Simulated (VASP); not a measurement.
ZrH:

```xyz
2
Lattice="2.4938 0.0000 0.0000 0.0000 2.4938 0.0000 0.0000 0.0000 3.2107" Properties=species:S:1:pos:R:3 pbc="T T T"
Zr    0.0000    0.0000    0.0000
H     1.2469    1.2469    1.6053
```

The cell was built by a generator and needn't be a form met in nature.

| Quantity | Value |
| --- | --- |
| Program | VASP 6.6.1 |
| Task | relaxation of cell and atoms |
| Functional | PBE |
| Potentials or basis | VASP PAW PBE potentials, release 64 (Zr_sv, H) |
| Cutoff | 520 eV |
| k mesh | 8 × 8 × 6 |
| Occupations | gaussian, width 0.15 eV |
| Spin | no spin polarisation |

At the start: pressure 42.8 GPa; volume 9.98 Å³/atom.

Q: How do energy, volume and symmetry change on relaxing?

A: Over 10 steps the energy falls by 663.9 meV/atom and the volume is 12.44 Å³/atom (+24.7 %); space group Pm-3m (No. 221, to 0.05 Å).

Step by step:
```tsv
step	energy change (eV)	largest force (eV/Å)	pressure (GPa)	volume (Å³)
1	0.0000	0.0000	42.78	19.97
2	-1.1736	0.0000	-10.28	28.34
3	-1.2102	0.0000	-5.66	26.68
4	-1.3230	0.0000	-2.28	25.39
5	-1.3271	0.0000	-1.05	25.15
6	-1.3272	0.0000	-1.08	25.11
7	-1.3269	0.0000	-0.94	25.05
8	-1.3276	0.0000	0.73	24.75
9	-1.3278	0.0000	0.68	24.84
10	-1.3277	0.0000	0.10	24.89
```

Final structure:
```xyz
2
Lattice="2.9201 0.0000 0.0000 0.0000 2.9201 0.0000 0.0000 0.0000 2.9190" Properties=species:S:1:pos:R:3 pbc="T T T"
Zr    0.0000    0.0000    0.0000
H     1.4600    1.4600    1.4595
```

Caveat: the volume moved by over 15 % at a fixed basis, so the end points are rough.

The PBE cell relaxation behind this (2 atoms in its input) took 25 s of wall time on one MPI rank of Intel Xeon 6975P-C (Granite Rapids). Launch command: `mpirun -np 1 vasp_std > vasp.out`. The host was shared with other jobs.
